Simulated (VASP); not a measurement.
# Hf: drag along a line

Hf, slab, 13 atoms in the cell. PBE, constrained relaxations along a path; PAW potentials Hf_pv (PBE set).

Path: drag along a line, Hf hops from a hollow site to the next hollow site of Hf(100).

## Input

INCAR:
```
SYSTEM = Hf
  PREC = Normal
  ENCUT = 250
  EDIFF = 1E-6
  ISMEAR = 1
  SIGMA = 0.1
  LREAL = .False.
  LASPH = .True.
  NELM = 100
  ALGO = Normal
  LWAVE = .False.
  LCHARG = .False.
  IBRION = 2
  NSW = 60
  ISIF = 2
  EDIFFG = -0.03
  POTIM = 0.5
  KPAR = 2
```

KPOINTS:
```
k-points
0
Gamma
  3 3 1
```

POSCAR.step1:
```
Hf
1.0
    6.2791082169      0.0000000000      0.0000000000
    0.0000000000      6.2791082169      0.0000000000
    0.0000000000      0.0000000000     19.6100000000
Hf
13
Selective dynamics
Direct
    0.0000000000      0.0000000000      0.3059663437  F F F
    0.5000000000      0.0000000000      0.3059663437  F F F
    0.0000000000      0.5000000000      0.3059663437  F F F
    0.5000000000      0.5000000000      0.3059663437  F F F
    0.2500000000      0.2500000000      0.4191738909  T T T
    0.7500000000      0.2500000000      0.4191738909  T T T
    0.2500000000      0.7500000000      0.4191738909  T T T
    0.7500000000      0.7500000000      0.4191738909  T T T
    0.0000000000      0.0000000000      0.5323814380  T T T
    0.5000000000      0.0000000000      0.5323814380  T T T
    0.0000000000      0.5000000000      0.5323814380  T T T
    0.5000000000      0.5000000000      0.5323814380  T T T
    0.2500000000      0.2500000000      0.6657149491  F T T
```

POSCAR.step2:
```
Hf
1.0
    6.2791082169      0.0000000000      0.0000000000
    0.0000000000      6.2791082169      0.0000000000
    0.0000000000      0.0000000000     19.6100000000
Hf
13
Selective dynamics
Direct
    0.0000000000      0.0000000000      0.3059663437  F F F
    0.5000000000      0.0000000000      0.3059663437  F F F
    0.0000000000      0.5000000000      0.3059663437  F F F
    0.5000000000      0.5000000000      0.3059663437  F F F
    0.2500000000      0.2500000000      0.4191738909  T T T
    0.7500000000      0.2500000000      0.4191738909  T T T
    0.2500000000      0.7500000000      0.4191738909  T T T
    0.7500000000      0.7500000000      0.4191738909  T T T
    0.0000000000      0.0000000000      0.5323814380  T T T
    0.5000000000      0.0000000000      0.5323814380  T T T
    0.0000000000      0.5000000000      0.5323814380  T T T
    0.5000000000      0.5000000000      0.5323814380  T T T
    0.1500000000      0.2500000000      0.6657149491  F T T
```

POSCAR.step3:
```
Hf
1.0
    6.2791082169      0.0000000000      0.0000000000
    0.0000000000      6.2791082169      0.0000000000
    0.0000000000      0.0000000000     19.6100000000
Hf
13
Selective dynamics
Direct
    0.0000000000      0.0000000000      0.3059663437  F F F
    0.5000000000      0.0000000000      0.3059663437  F F F
    0.0000000000      0.5000000000      0.3059663437  F F F
    0.5000000000      0.5000000000      0.3059663437  F F F
    0.2500000000      0.2500000000      0.4191738909  T T T
    0.7500000000      0.2500000000      0.4191738909  T T T
    0.2500000000      0.7500000000      0.4191738909  T T T
    0.7500000000      0.7500000000      0.4191738909  T T T
    0.0000000000      0.0000000000      0.5323814380  T T T
    0.5000000000      0.0000000000      0.5323814380  T T T
    0.0000000000      0.5000000000      0.5323814380  T T T
    0.5000000000      0.5000000000      0.5323814380  T T T
    0.0750000000      0.2500000000      0.6657149491  F T T
```

POSCAR.step4:
```
Hf
1.0
    6.2791082169      0.0000000000      0.0000000000
    0.0000000000      6.2791082169      0.0000000000
    0.0000000000      0.0000000000     19.6100000000
Hf
13
Selective dynamics
Direct
    0.0000000000      0.0000000000      0.3059663437  F F F
    0.5000000000      0.0000000000      0.3059663437  F F F
    0.0000000000      0.5000000000      0.3059663437  F F F
    0.5000000000      0.5000000000      0.3059663437  F F F
    0.2500000000      0.2500000000      0.4191738909  T T T
    0.7500000000      0.2500000000      0.4191738909  T T T
    0.2500000000      0.7500000000      0.4191738909  T T T
    0.7500000000      0.7500000000      0.4191738909  T T T
    0.0000000000      0.0000000000      0.5323814380  T T T
    0.5000000000      0.0000000000      0.5323814380  T T T
    0.0000000000      0.5000000000      0.5323814380  T T T
    0.5000000000      0.5000000000      0.5323814380  T T T
    0.0000000000      0.2500000000      0.6657149491  F T T
```

POSCAR.step5:
```
Hf
1.0
    6.2791082169      0.0000000000      0.0000000000
    0.0000000000      6.2791082169      0.0000000000
    0.0000000000      0.0000000000     19.6100000000
Hf
13
Selective dynamics
Direct
    0.0000000000      0.0000000000      0.3059663437  F F F
    0.5000000000      0.0000000000      0.3059663437  F F F
    0.0000000000      0.5000000000      0.3059663437  F F F
    0.5000000000      0.5000000000      0.3059663437  F F F
    0.2500000000      0.2500000000      0.4191738909  T T T
    0.7500000000      0.2500000000      0.4191738909  T T T
    0.2500000000      0.7500000000      0.4191738909  T T T
    0.7500000000      0.7500000000      0.4191738909  T T T
    0.0000000000      0.0000000000      0.5323814380  T T T
    0.5000000000      0.0000000000      0.5323814380  T T T
    0.0000000000      0.5000000000      0.5323814380  T T T
    0.5000000000      0.5000000000      0.5323814380  T T T
   -0.0750000000      0.2500000000      0.6657149491  F T T
```

POSCAR.step6:
```
Hf
1.0
    6.2791082169      0.0000000000      0.0000000000
    0.0000000000      6.2791082169      0.0000000000
    0.0000000000      0.0000000000     19.6100000000
Hf
13
Selective dynamics
Direct
    0.0000000000      0.0000000000      0.3059663437  F F F
    0.5000000000      0.0000000000      0.3059663437  F F F
    0.0000000000      0.5000000000      0.3059663437  F F F
    0.5000000000      0.5000000000      0.3059663437  F F F
    0.2500000000      0.2500000000      0.4191738909  T T T
    0.7500000000      0.2500000000      0.4191738909  T T T
    0.2500000000      0.7500000000      0.4191738909  T T T
    0.7500000000      0.7500000000      0.4191738909  T T T
    0.0000000000      0.0000000000      0.5323814380  T T T
    0.5000000000      0.0000000000      0.5323814380  T T T
    0.0000000000      0.5000000000      0.5323814380  T T T
    0.5000000000      0.5000000000      0.5323814380  T T T
   -0.1500000000      0.2500000000      0.6657149491  F T T
```

POSCAR.step7:
```
Hf
1.0
    6.2791082169      0.0000000000      0.0000000000
    0.0000000000      6.2791082169      0.0000000000
    0.0000000000      0.0000000000     19.6100000000
Hf
13
Selective dynamics
Direct
    0.0000000000      0.0000000000      0.3059663437  F F F
    0.5000000000      0.0000000000      0.3059663437  F F F
    0.0000000000      0.5000000000      0.3059663437  F F F
    0.5000000000      0.5000000000      0.3059663437  F F F
    0.2500000000      0.2500000000      0.4191738909  T T T
    0.7500000000      0.2500000000      0.4191738909  T T T
    0.2500000000      0.7500000000      0.4191738909  T T T
    0.7500000000      0.7500000000      0.4191738909  T T T
    0.0000000000      0.0000000000      0.5323814380  T T T
    0.5000000000      0.0000000000      0.5323814380  T T T
    0.0000000000      0.5000000000      0.5323814380  T T T
    0.5000000000      0.5000000000      0.5323814380  T T T
   -0.2500000000      0.2500000000      0.6657149491  F T T
```

Commands (each step's output is kept before the next begins):
```
cat potpaw_PBE.64/Hf_pv/POTCAR > POTCAR
cp POSCAR.step1 POSCAR
mpirun -np 4 vasp_std > vasp.out
cp POSCAR.step2 POSCAR
mpirun -np 4 vasp_std > vasp.out
cp POSCAR.step3 POSCAR
mpirun -np 4 vasp_std > vasp.out
cp POSCAR.step4 POSCAR
mpirun -np 4 vasp_std > vasp.out
cp POSCAR.step5 POSCAR
mpirun -np 4 vasp_std > vasp.out
cp POSCAR.step6 POSCAR
mpirun -np 4 vasp_std > vasp.out
cp POSCAR.step7 POSCAR
mpirun -np 4 vasp_std > vasp.out
```

## Result

- Barrier (eV): 0.799
- Ionic steps, all stages: 118
- Electronic steps, all stages: 2164

Energy along the pull:

| Share of the way | Energy above the start (eV) |
|---|---|
| 0 | 0.000 |
| 0.2 | 0.211 |
| 0.35 | 0.577 |
| 0.5 | 0.799 |
| 0.65 | 0.578 |
| 0.8 | 0.211 |
| 1 | 0.000 |

The slab is face-centred cubic Hf(100), which isn't the element's stable structure, in-plane cell 6.28 × 6.28 Å, with 3 × 3 k points.

Limits: the adatom repeats in each 2 x 2 surface cell, and the slab has three layers.

VASP 6.6.1 took 2989 s on 4 cores (Intel Xeon Platinum 8488C (Sapphire Rapids)), a shared host.
